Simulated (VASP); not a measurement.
The system is CeS.

```xyz
2
Lattice="0.0000 3.1249 3.1249 3.1249 0.0000 3.1249 3.1249 3.1249 0.0000" Properties=species:S:1:pos:R:3 pbc="T T T"
Ce    0.0000    0.0000    0.0000
S     1.5624    1.5624    1.5624
```

The cell comes from a database or a generator and needn't be the stable form of this composition.

Base run:

| Property | Result |
| --- | --- |
| Program | VASP 6.6.1 |
| Functional | LDA |
| Potentials or basis | VASP PAW LDA potentials, release 64 (Ce, S) |
| Cutoff | 520 eV |
| k mesh | 5 × 5 × 5 |
| Occupations | gaussian, width 0.05 eV |
| Spin | collinear spin, ferromagnetic start |
| Starting moments | [1.0, 0.0] μB |
| Hubbard terms | Ce f U = 7 eV |

Its results: pressure 2.5 GPa; site moments Ce +1.09; S -0.02 μB.

Q: The run is repeated on the same cell with these changes: further incar settings from ALGO = Fast; EDIFF = 1e-06; NBANDS = 20 to ALGO = Normal; EDIFF = 1e-07; fixed moment from none to 4 μB. What comes out?

A: Pressure 6.5 GPa; site moments Ce +1.83; S +0.56 μB.

Caveats: the magnetic or orbital state may not be the lowest; the moment is held away from its start (some runs); the total moment is fixed, so each spin has its own Fermi level (some runs).

Time and hardware: of two timed runs behind this (LDA+U single point; inputs of 2 atoms), the shorter took 25 s of wall time and the longer 59 s, on one MPI rank of Intel Xeon 6975P-C (Granite Rapids). Launch command: `mpirun -np 1 vasp_std > vasp.out`. The hosts were shared, so the times are rough.
